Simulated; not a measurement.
input.yaml:

```yaml
crystal:
  lattice:
    - [4.0190277839, 0.0, 0.0]
    - [0.0, 4.0190277839, 0.0]
    - [0.0, 0.0, 8.1420518519]
  atoms:
    - { symbol: Pa, position: [0.5, 0.0, 0.2803749015], spin: 0.05 }
    - { symbol: Pa, position: [0.0, 0.5, 0.7196250985], spin: 0.05 }
    - { symbol: As, position: [0.5, 0.0, 0.6413740131] }
    - { symbol: As, position: [0.0, 0.5, 0.3586259869] }
    - { symbol: As, position: [0.0, 0.0, 0.0] }
    - { symbol: As, position: [0.5, 0.5, 0.0] }
basis:
  ecutwfc: 420
  ecutrho_ratio: 4
kpoints:
  mp_grid: { grid: [8, 8, 4] }
hamiltonian:
  xc: lda
scf:
  occupations: { method: gaussian, width: 0.05 }
  lower_state_search: "off"
output:
  forces: true
  stress: true
  eigenvalues: true
  populations: true
  hubbard: { sites: [{ species: Pa, l: f }] }
magnetization:
  spin_polarized: true
checkpoint:
  read: start.run
```

Launched as:
```sh
dft run input.yaml --threads 4 --pin off --max-ram 8192MiB --backend cpu --events-out ev --progress --plain --runs-dir out
```

The folder start.run holds the converged state of an earlier run on the same cell; the run starts from that state's density and uses only the symmetry operations that the state has.

The start was a prototype's sites filled with these elements; the Crystallography Open Database holds the compound in this structure.

**Question.** What will the run give?

**Answer.** Pressure -6.3 GPa, gap on the mesh zero (metallic), no spin moment left, largest force component 0.035 eV/Å (LDA, scalar-relativistic).

What the program printed, in part:

```
Warning: checkpoint.read: hamiltonian.xc differs: saved pbe, current lda; the SCF iterates under this deck's functional from the saved state
band count auto-derived: 61, from the close of a first SCF at 52 (N_el = 86.0; filled up to band 43; 52 by the electrons, moments and atoms)
Pseudopotentials: kind: paw
Pseudopotential: Pa, paw, valence charge 13, recommended cutoff 420 eV (normal), Pa.paw
Pseudopotential: As, paw, valence charge 15, recommended cutoff 420 eV (normal), As.paw
Crystal: 6 atoms, lattice volume = 131.515 Å³
Basis set: ecut = 420 eV, 2587 PW (Γ)
Bands: 52, of which v1, the nominal top of the filled ones, is band 43 counted from 1 (42 counted from 0)
Symmetry: 16 space group operations
Space group: P4/nmm (ITA 129), of the structure as read, at distance tolerance 5.1e-5 Å
Magnetic group: BNS 129.411 (UNI 1071), of the structure as read, at distance tolerance 5.1e-5 Å
k-points: 45 of 256
Initial density: read from a saved state, or passed on in memory by an earlier SCF of this step, an earlier step, the calling program or the single point that the run made first
Starting moments: Σ|m| = 0.1 μB on 2 of 6 sites; this step starts from the density that it was given
Initial wavefunctions: pseudopotential atomic-orbital guess
Functional: x = slater, c = lda
iter 1 solved again at ethr=2.40e-5 eV; its pass at ethr=3.10e-3 eV (dr2=2.06e-2 eV) is discarded
```

SCF trace (energy estimate counted from the last row; the run made several SCF loops, for ionic steps, more bands or searches for a lower state, numbered loop.iteration):
| iteration | ΔE (eV) | density residual (eV) | M (μB) |
| --- | --- | --- | --- |
| 1.1 | -0.009 | 2.00e-2 | 0.000 |
| 1.2 | -4.4e-03 | 1.10e-2 | 0.000 |
| 1.3 | -5.7e-04 | 1.12e-3 | 0.000 |
| 1.4 | -4.6e-05 | 9.85e-5 | 0.000 |
| 1.5 | -6.0e-06 | 4.64e-6 | 0.000 |
| 1.6 | -1.0e-06 | 1.47e-6 | 0.000 |
| 1.7 | -1.0e-06 | 8.26e-7 | 0.000 |
| 1.8 | 0.000 | 8.23e-8 | 0.000 |
| 2.1 | 0.000 | 9.02e-8 | 0.000 |
| 2.2 | 0.000 | 3.18e-8 | 0.000 |

```
SCF 2 converged in 2 iterations: F = -45657.927271 eV  dr2 = 3.18e-8
SCF converged after 10 iterations (8 of them on 52 bands)
Magnetization: 0.0000 μB (43.0000 up, 43.0000 down)
Absolute magnetization: 0.0000 μB (∫|ρ↑−ρ↓|, with the PAW one-centre terms)
Per-site moments (μB) at R_I (Å): [(0.00000, 1.20138), (0.00000, 1.20138), (0.00000, 1.20138), (0.00000, 1.20138), (0.00000, 1.17228), (0.00000, 1.17228)]
Free energy (F): -45657.927271 eV
E sigma→0 (E₀):  -45657.922885 eV
Entropy (-TS):   -0.008772 eV (-1.462 meV/atom)
Fermi energy:    14.413945 eV
--- Forces (eV/Å), atoms counted from 1 ---
  atom   1  Pa     0.00000000     0.00000000    -0.03514524
  atom   2  Pa     0.00000000     0.00000000     0.03514524
  atom   3  As     0.00000000     0.00000000     0.00364717
  atom   4  As     0.00000000     0.00000000    -0.00364717
  atom   5  As     0.00000000     0.00000000     0.00000000
  atom   6  As     0.00000000     0.00000000     0.00000000
--- Stress (GPa, compression-positive) ---
       -6.371477       0.000000       0.000000
        0.000000      -6.371477       0.000000
        0.000000       0.000000      -6.139011
  P = ⅓ Tr σ = -6.2940 GPa (-62.940 kbar)
--- Löwdin populations: 6 sites ---
  site symbol       q [e]    m [muB]
     0     Pa     13.2048     0.0000
     1     Pa     13.2048     0.0000
     2     As     14.8904     0.0000
     3     As     14.8904     0.0000
     4     As     14.8349     0.0000
     5     As     14.8349     0.0000
--- Occupation matrices: 2 shells (Löwdin-built; ε = 2.00e-2, provisional) ---
  Pa0 f_5F up     Tr n = 0.8819  λ = 0.089 0.089 0.093 0.137 0.145 0.165 0.165
  Pa0 f_5F dn     Tr n = 0.8819  λ = 0.089 0.089 0.093 0.137 0.145 0.165 0.165
  Pa1 f_5F up     Tr n = 0.8819  λ = 0.089 0.089 0.093 0.137 0.145 0.165 0.165
  Pa1 f_5F dn     Tr n = 0.8819  λ = 0.089 0.089 0.093 0.137 0.145 0.165 0.165
```

It ran for 21 s on 4 threads of Arm Neoverse V2 (shared host), peak memory 0.83 GiB.

Total energies depend on the potentials used, so only differences within one code and one set of settings carry meaning.

These numbers lack spin–orbit coupling.
